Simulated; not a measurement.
**Structure relaxation of Y2Be**

All numbers below come from an electronic-structure code, DFT PBE, scalar-relativistic, plane waves, PAW. Cutoff 420 eV, Γ-centred k mesh, Gaussian smearing, no spin polarisation in the final step.

Y2Be was placed on the sites of a reported Hg2Rh cell (P4/mmm, No. 123), with Be in place of Rh, Y in place of Hg, at a guessed volume.

```yaml
crystal:
  lattice:
    - [4.49800, 0.00000, 0.00000]
    - [0.00000, 4.49800, 0.00000]
    - [0.00000, 0.00000, 2.96308]
  atoms:
    - { symbol: Y, position: [0.00000, 0.50000, 0.50000] }
    - { symbol: Y, position: [0.50000, 0.00000, 0.50000] }
    - { symbol: Be, position: [0.00000, 0.00000, 0.00000] }
```

Cell and atoms relax at zero pressure; the relaxation can't lower the symmetry of the start. After a coarse first stage the cell is made exact in the group found at 0.06 Å.

Energies over the elements count from the elements' standard structures at the same level, with no empirical corrections.

(1) Which crystal results?

(2) What are its volume, energy, density and gap?

Results:

(1) It keeps P4/mmm (No. 123). Conventional cell: a = 4.877 Å, c = 3.236 Å. Y is coordinated by 4 Be at 2.93 Å, 2 Y at 3.24 Å and 4 Y at 3.45 Å; around Be lie 8 Y at 2.93 Å and 2 Be at 3.24 Å.

```cif
data_structure
_symmetry_space_group_name_H-M 'P4/mmm'
_symmetry_Int_Tables_number 123
_cell_length_a 4.8773
_cell_length_b 4.8773
_cell_length_c 3.2362
_cell_angle_alpha 90.000
_cell_angle_beta 90.000
_cell_angle_gamma 90.000
_cell_volume 76.98
loop_
_atom_site_label
_atom_site_type_symbol
_atom_site_symmetry_multiplicity
_atom_site_Wyckoff_symbol
_atom_site_fract_x
_atom_site_fract_y
_atom_site_fract_z
_atom_site_occupancy
Y1 Y 2 e 0.00000 0.50000 0.50000 1
Be1 Be 1 a 0.00000 0.00000 0.00000 1
```

(2) The volume per atom is 25.66 Å³. The density is 4.03 g/cm³. The energy over the elements is 0.27 eV/atom. The gap on the 10×10×14 mesh is 0 eV (a metal).

The final run used a 10×10×14 mesh on its 3-atom cell and 0.10 eV smearing. The k mesh leaves about 4 meV/atom of noise in metals. A structure relaxed within its symmetry needn't be a true minimum. The steps took about 60 core-seconds in all.

Cost: 3 runs of about 1.1 core-minutes in all, on Arm Neoverse V1 (shared hosts).